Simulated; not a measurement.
SrAg3 (AuCu3-type structure)

Level of theory: DFT, PBE, scalar-relativistic, no spin polarisation; plane waves to 420 eV with PAW datasets, Γ-centred 8×8×8 mesh, 0.05 eV Gaussian smearing; PAW files: the program's generated set soft_2.

```cif
data_structure
_symmetry_space_group_name_H-M 'P 1'
_symmetry_Int_Tables_number 1
_cell_length_a 4.5709
_cell_length_b 4.5709
_cell_length_c 4.5709
_cell_angle_alpha 90.000
_cell_angle_beta 90.000
_cell_angle_gamma 90.000
_cell_volume 95.50
loop_
_atom_site_label
_atom_site_type_symbol
_atom_site_fract_x
_atom_site_fract_y
_atom_site_fract_z
_atom_site_occupancy
Sr1 Sr 0.00000 0.00000 0.00000 1
Ag1 Ag 0.00000 0.50000 0.50000 1
Ag2 Ag 0.50000 0.50000 0.00000 1
Ag3 Ag 0.50000 0.00000 0.50000 1
```

This is a trial structure made by placing the elements on a prototype's sites, so it needn't be the stable form.

The geometry was relaxed with PBE and stays fixed; the gap of the first row includes a band path, the others are on their meshes. A negative pressure means that the level wants a smaller cell.

| level | k-mesh | gap (eV) | P (GPa) | rough cost (core-min) |
| --- | --- | --- | --- | --- |
| PBE | 8×8×8 | metal | 0.0 | – |
| PBE with spin–orbit coupling | 8×8×8 | metal | -0.1 | 1.2 |
| HSE06 | 6×6×6 | metal | 0.5 | 2.3 |
| LDA | 8×8×8 | metal | -6.1 | 0.13 |
| r²SCAN | 8×8×8, 500 eV | metal | -1.4 | 0.4 |

Question: And under PBEsol (8×8×8): gap, pressure?

Answer: Gap zero (metallic), pressure -3.6 GPa; cost roughly 9 core-seconds.

**Why the levels differ.**

To first order a pressure P at this geometry moves the equilibrium volume by ΔV/V ≈ P/B0, with B0 = 40 GPa from PBE's equation of state: r²SCAN −1.38/40.3 = −3.4 %, about 23.1 Å³/atom; PBEsol −3.63/40.3 = −9.0 %, about 21.7 Å³/atom; HSE06 0.49/40.3 = +1.2 %, about 24.2 Å³/atom (from 23.87). These are estimates, not relaxations, and those over 6 % overshoot where the cell shrinks, since it stiffens.

The pressures rise from LDA over PBEsol to PBE. The gradient terms favour an uneven density and so weaken the binding; PBEsol's are smaller than PBE's, and LDA has none.

The hybrid's mesh is coarser. The hybrid's pressure is less tightly converged. Pressures are a third of the stress tensor's trace; costs are rough, on shared cores (Arm Neoverse V2).
